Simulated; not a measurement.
Relaxing AuBr₃

Computed with an electronic-structure code, DFT PBE, scalar-relativistic, plane waves, PAW. Cutoff 420 eV, Γ-centred k mesh, Gaussian smearing, no spin polarisation in the final step.

The start puts AuBr₃ on the Na3As structure type (P6_3/mmc, No. 194), with Au in place of As, Br in place of Na, at a guessed volume.

```xyz
8
Lattice="5.4764 0.0000 0.0000 -2.7382 4.7427 0.0000 0.0000 0.0000 9.5674" Properties=species:S:1:pos:R:3 pbc="T T T"
Au    0.0000    3.1618    2.3918
Au    2.7382    1.5809    7.1755
Br    0.0000    0.0000    2.3918
Br    0.0000    0.0000    7.1755
Br    0.0000    3.1618    5.5807
Br    2.7382    1.5809    0.7970
Br    0.0000    3.1618    8.7704
Br    2.7382    1.5809    3.9867
```

Cell and atoms relax at zero pressure; the relaxation can't lower the symmetry of the start. After a coarse first stage the cell is made exact in the group found at 0.06 Å.

Energies over the elements count from the elements' standard structures at the same level, with no empirical corrections.

Question: What does it relax into?

Answer: It keeps P6_3/mmc (No. 194), but not the shape of the type it started on. Conventional cell: a = 4.727 Å, c = 14.537 Å. Au has 2 Br at 2.46 Å and 3 Br at 2.73 Å; around Br on Wyckoff site b (2 atoms of the primitive cell) lie 3 Au at 2.73 Å; Br on Wyckoff site f (4 atoms of the primitive cell) is coordinated by 1 Au at 2.46 Å.

Space group P6_3/mmc (No. 194). a = 4.727 Å, b = 4.727 Å, c = 14.537 Å, α = 90.00°, β = 90.00°, γ = 120.00°
```json
{"atom": "Au", "site": "2c", "symmetry": "-6m2", "x": "0.3333", "y": "0.6667", "z": "0.2500"}
{"atom": "Br", "site": "2b", "symmetry": "-6m2", "x": "0.0000", "y": "0.0000", "z": "0.2500"}
{"atom": "Br", "site": "4f", "symmetry": "3m.", "x": "0.3333", "y": "0.6667", "z": "0.4192"}
```

Question: What are its volume, energy, density and gap?

Answer: The volume per atom is 35.2 Å³. The density is 5.2 g/cm³ and the energy over the elements is 0.03 eV/atom. The gap on the 12×12×4 mesh is 0 eV (a metal).

The final run used a 12×12×4 mesh on its 8-atom cell and 0.10 eV smearing. The k mesh leaves about 4 meV/atom of noise in metals. Weakly bound directions are ill-defined at this level, which has no dispersion term. Spin–orbit coupling is left out. Symmetry constrained the relaxation, so the result can be a saddle point. The steps took about 4 core-minutes in all.